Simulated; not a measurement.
# TiMo: stable or not

The structure comes from a generated guess, relaxed at this level; another structure or a mixture of phases may lie lower.

The calculation used DFT PBE, scalar-relativistic, plane waves, PAW. Cutoff 420 eV, Γ-centred 18×18×18 mesh (2-atom cell), Gaussian smearing of 0.10 eV, no spin polarisation.

```
Ti Mo
1.0
     3.16491    0.00000    0.00000
     0.00000    3.16491    0.00000
     0.00000    0.00000    3.16491
Ti Mo
1 1
Direct
  0.50000 0.50000 0.50000
  0.00000 0.00000 0.00000
```

The zero of energy is the elements' standard structures at the same level; no fitted shifts are applied.

Task: These tests were run: energy against the elements; random kick, then relaxation without symmetry; phonons at Γ; elastic tensor. What do they show?

Result:

```csv
test,result
energy against the elements,−0.03 eV/atom
"random kick, then relaxation without symmetry",returns
phonons at Γ,lowest optical mode 243 cm⁻¹
elastic tensor,least eigenvalue 16 GPa
```

It fails none of these tests outright. Whether a mixture of other phases lies lower isn't tested here. Phonons away from Γ weren't computed. Undecided within the accuracy: energy against the elements and elastic tensor.

The k mesh leaves some 4 meV/atom of noise in the energy of each metallic cell. The kick test ran on a coarse mesh. The run for the phonons used an 18×18×18 k mesh and Fermi–Dirac smearing of 0.15 eV. The run for the elastic tensor used an 18×18×18 k mesh and Fermi–Dirac smearing of 0.15 eV.

Wall-clock times, where recorded: PBE single point (2 runs, 2 atoms), 0.98 to 3.5 s each; PBE cell relaxation (2 runs, 2 atoms), 5.2 to 31 s each; PBE phonon run, 84 s; PBE elastic-constant run (2 atoms), 3.2 min. They ran on one thread of Arm Neoverse V1. The times give a sense of scale, and aren't a controlled comparison. The hosts were shared, so the times are rough. The program was a development build.
